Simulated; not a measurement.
Theory: DFT PBE, scalar-relativistic, plane waves, PAW. Settings: cutoff 420 eV, Γ-centred meshes spaced at most about 0.3 Å⁻¹, and about 0.25 Å⁻¹ or finer for metals (2π included), Gaussian smearing. No spin polarisation.

Each guess is relaxed in cell and atoms at zero pressure, on a coarse mesh first where it starts far from rest and then on a converged one. The steps can't lower the symmetry of the start, but it can rise. Energies are static (0 K, no zero-point motion).

Two unrelaxed guesses for Ta₃H:

Guess 1.

```yaml
crystal:
  lattice:
    - [0.00000, 3.38207, 3.38207]
    - [3.38207, 0.00000, 3.38207]
    - [3.38207, 3.38207, 0.00000]
  atoms:
    - { symbol: Ta, position: [0.25000, 0.25000, 0.25000] }
    - { symbol: Ta, position: [0.75000, 0.75000, 0.75000] }
    - { symbol: Ta, position: [0.50000, 0.50000, 0.50000] }
    - { symbol: H, position: [0.00000, 0.00000, 0.00000] }
```

Guess 2.

```yaml
crystal:
  lattice:
    - [4.19075, 0.00000, 0.00000]
    - [0.00000, 4.19075, 0.00000]
    - [0.00000, 0.00000, 4.19075]
  atoms:
    - { symbol: Ta, position: [0.00000, 0.50000, 0.50000] }
    - { symbol: Ta, position: [0.50000, 0.00000, 0.50000] }
    - { symbol: Ta, position: [0.50000, 0.50000, 0.00000] }
    - { symbol: H, position: [0.00000, 0.00000, 0.00000] }
```

Question: Do they relax into the same structure? If not, which is lower?

Answer: No. Guess 1 ends lower, by 30 meV/atom. Guess 1: Fm-3m at 19.3 Å³/atom → Fm-3m (BiF3 (D0_3) type) at 16.1 Å³/atom; Guess 2: Pm-3m at 18.4 Å³/atom → Pm-3m (Cu3Au (L1_2) type) at 16.0 Å³/atom. Counting Ta atoms around H (those within 1.25 times the shortest such distance or 1.15 times the sum of covalent radii, 1.27 where that leaves under three; a plus sign parts nearer from farther groups), the end of guess 1 has H 8+6 and the end of guess 2 has H 12. End of guess 1. Conventional cell: a = 6.360 Å. Ta on a site of symmetry -43m is surrounded by 4 H at 2.75 Å, 4 Ta at 2.75 Å and 6 Ta at 3.18 Å; Ta on a site of symmetry m-3m is surrounded by 8 Ta at 2.75 Å and 6 H at 3.18 Å; H has 8 Ta at 2.75 Å and 6 Ta at 3.18 Å. End of guess 2. Conventional cell: a = 3.997 Å. Ta has 4 H at 2.83 Å and 8 Ta at 2.83 Å; around H lie 12 Ta at 2.83 Å.

Ends held by symmetry can be saddle points. Neither end is the lowest form computed: that has space group P4/mmm (No. 123) and lies 0.55 eV/atom below the better end. Even the lowest of the cells shown lies +0.93 eV/atom against the elements. For metals, differences of a few meV/atom aren't resolved. Spin–orbit coupling, which can matter for Ta, is left out. With hydrogen, zero-point motion can shift such differences by 10 meV/atom or more. Some types were kept out of the candidates beforehand, so the set may lack a known form.
